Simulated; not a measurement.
# fluorite-structured ZrH₂

Computed with an electronic-structure code (plane waves, PAW, 420 eV cutoff): PBE, scalar-relativistic, no spin polarisation, 12×12×12 k-mesh, Gaussian smearing of 0.05 eV; PAW files: the program's generated set soft_2.

```cif
data_structure
_symmetry_space_group_name_H-M 'P 1'
_symmetry_Int_Tables_number 1
_cell_length_a 3.4001
_cell_length_b 3.4001
_cell_length_c 3.4001
_cell_angle_alpha 60.000
_cell_angle_beta 60.000
_cell_angle_gamma 60.000
_cell_volume 27.80
loop_
_atom_site_label
_atom_site_type_symbol
_atom_site_fract_x
_atom_site_fract_y
_atom_site_fract_z
_atom_site_occupancy
Zr1 Zr 0.00000 0.00000 0.00000 1
H1 H 0.25000 0.25000 0.25000 1
H2 H 0.75000 0.75000 0.75000 1
```

The start was a prototype's sites filled with these elements. The Crystallography Open Database lists the compound in space group I4/mmm, so this is a trial structure.

The geometry was relaxed with PBE and stays fixed; the gap of the first row includes a band path, the others are on their meshes. A negative pressure means that the level wants a smaller cell.

```tsv
level	k-mesh	gap (eV)	P (GPa)	rough cost (core-min)
PBE	12×12×12	metal	-0.1	–
r²SCAN	12×12×12, 500 eV	metal	-0.8	0.09
LDA	12×12×12	metal	-6.3	0.029
PBEsol	12×12×12	metal	-3.9	0.03
```

Give the gap and the pressure for PBE with spin–orbit coupling (12×12×12).

Gap zero (metallic), pressure -0.1 GPa; cost roughly 12 core-seconds.

**Why the levels differ.**

To first order a pressure P at this geometry moves the equilibrium volume by ΔV/V ≈ P/B0, with B0 = 134 GPa from PBE's equation of state: r²SCAN −0.84/133.6 = −0.6 %, about 9.2 Å³/atom; PBEsol −3.88/133.6 = −2.9 %, about 9.0 Å³/atom; LDA −6.28/133.6 = −4.7 %, about 8.8 Å³/atom (from 9.27). These are estimates, not relaxations.

The pressures rise from LDA over PBEsol to PBE. The gradient terms favour an uneven density and so weaken the binding; PBEsol's are smaller than PBE's, and LDA has none.

Pressures are a third of the stress tensor's trace; costs are rough, on shared cores (Arm Neoverse V1).
